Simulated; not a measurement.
Calculated with an electronic-structure code: YAgSb2, relaxation

The input file (plane waves):

```yaml
crystal:
  lattice:
    - [4.21061, 0.0, 0.0]
    - [-2.105305, 3.646499, 0.0]
    - [0.0, 0.0, 14.893402]
  atoms:
    - { symbol: "Y", position: [0.0, 0.0, 0.0] }
    - { symbol: "Y", position: [0.0, 0.0, 0.5] }
    - { symbol: Ag, position: [0.3333, 0.6667, 0.25] }
    - { symbol: Ag, position: [0.6666, 0.3333, 0.75] }
    - { symbol: Sb, position: [0.3333, 0.6667, 0.0834] }
    - { symbol: Sb, position: [0.6666, 0.3333, 0.5834] }
    - { symbol: Sb, position: [0.3333, 0.6667, 0.4166] }
    - { symbol: Sb, position: [0.6667, 0.3334, 0.9166] }
  symmetry: { tolerance: 0.0003 }
kpoints:
  mp_grid: { grid: [9, 9, 3], shift: [0, 0, 0] }
magnetization:
  spin_polarized: false
scf:
  occupations: { method: fermi_dirac }
  lower_state_search: "off"
hamiltonian:
  pseudopotentials: { kind: paw }
  xc: pbe
basis:
  ecutwfc: 420
  fft_grid_basis: typed
relax:
  max_steps: 80
  cell: { p_target: 5.0 }
output:
  forces: true
  stress: true
  eigenvalues: true
  bader: true
  populations: true
  elf: true
  write_potential: true
  volumetric_format: npy
  dos:
    e_range: [-12, 8]
    de: 0.05
    projected: { site_lists: { Ag: [Ag], Sb: [Sb], "Y": ["Y"] } }
  write_density: true
checkpoint:
  read: saved_state
```

Launch command:

```bash
dft run input.yaml --threads 2 --pin off --max-ram 3584MiB --backend cpu --events-out ev --progress --plain --runs-dir out
```

Origin of the cell: a known structure type with other elements, at an estimated volume, so it need not be a known compound.

The smearing width isn't typed, so it takes its default of 0.1 eV.

The saved state is a converged single point of the same cell.

Steps («new basis» is an SCF on plane waves selected anew at the same cell):

| step | ΔH (meV/atom) | max force component (eV/Å) | P (GPa) | volume (Å³) | SCF iterations | step was |
| --- | --- | --- | --- | --- | --- | --- |
| 1 | 0.0 | 1.756 | 20.17 | 228.67 | 6 | accepted |
| 2 | -267.1 | 0.027 | 9.20 | 258.14 | 7 | accepted |
| 3 | -331.6 | 0.366 | 5.63 | 267.11 | 7 | accepted |
| 4 | -396.3 | 0.212 | 3.75 | 266.22 | 7 | accepted |
| 5 | -482.7 | 0.040 | 2.76 | 256.90 | 7 | accepted |
| 6 | -558.6 | 0.538 | 1.30 | 244.60 | 7 | accepted |
| 7 | -635.4 | 0.204 | 2.25 | 224.35 | 9 | accepted |
| 8 | -692.8 | 0.127 | 4.43 | 203.91 | 9 | accepted |
| 9 | -672.6 | 0.305 | 6.38 | 186.44 | 8 | rejected |
| 10 | -700.6 | 0.013 | 4.63 | 198.10 | 12 | accepted |
| 11 | -700.7 | 0.017 | 5.02 | 197.09 | 6 | accepted |
| 12 | -700.7 | 0.001 | 5.00 | 197.06 | 4 | accepted |
| 13 | -770.6 | 0.070 | 8.50 | 197.06 | 9 | new basis |
| 14 | -798.8 | 0.038 | 6.40 | 198.24 | 7 | accepted |
| 15 | -804.6 | 0.016 | 3.92 | 201.88 | 7 | accepted |
| 16 | -806.1 | 0.011 | 5.06 | 198.97 | 7 | accepted |
| 17 | -806.1 | 0.005 | 4.99 | 199.36 | 7 | accepted |
| 18 | -806.1 | 0.005 | 4.99 | 199.36 | 7 | new basis |

Before:

Space group P6_3/mmc (No. 194); the run's cell has a = 4.211 Å, b = 4.211 Å, c = 14.893 Å, α = 90.00°, β = 90.00°, γ = 120.00°. Shortest distances: Ag–Sb 2.48 Å, Sb–Y 2.73 Å, Sb–Sb 3.48 Å.

The relaxed structure.

Space group P6_3/mmc (No. 194); the run's cell has a = 3.354 Å, b = 3.354 Å, c = 20.465 Å, α = 90.00°, β = 90.00°, γ = 120.00°. Shortest distances: Ag–Sb 2.66 Å, Sb–Y 3.13 Å, Ag–Ag 3.35 Å, Sb–Sb 3.35 Å, Y–Y 3.35 Å.

```xyz
8
Lattice="3.3540 0.0000 0.0000 -1.6770 2.9046 0.0000 0.0000 0.0000 20.4646" Properties=species:S:1:pos:R:3 pbc="T T T"
Y     0.0000    0.0000    0.0000
Y     0.0000    0.0000   10.2323
Ag    0.0000    1.9364    5.1161
Ag    1.6770    0.9682   15.3484
Sb    0.0000    1.9364    2.4596
Sb    1.6770    0.9682   12.6919
Sb    0.0000    1.9364    7.7727
Sb    1.6770    0.9682   18.0050
```

| Quantity | Value |
| --- | --- |
| Enthalpy lowered by | 806.1 meV/atom |
| Volume change | -12.82 % |
| Final pressure | 4.99 GPa |
| Relaxation steps listed | 18 |
| Gap on the mesh | none (metal) |

Caveats: no spin-orbit coupling, though heavy elements are present; the relaxation held the start's symmetry, so the end may be a saddle point.

Time: 4.7 min on 2 threads of Arm Neoverse V1 (shared host), peak memory 0.74 GiB, from a saved density.
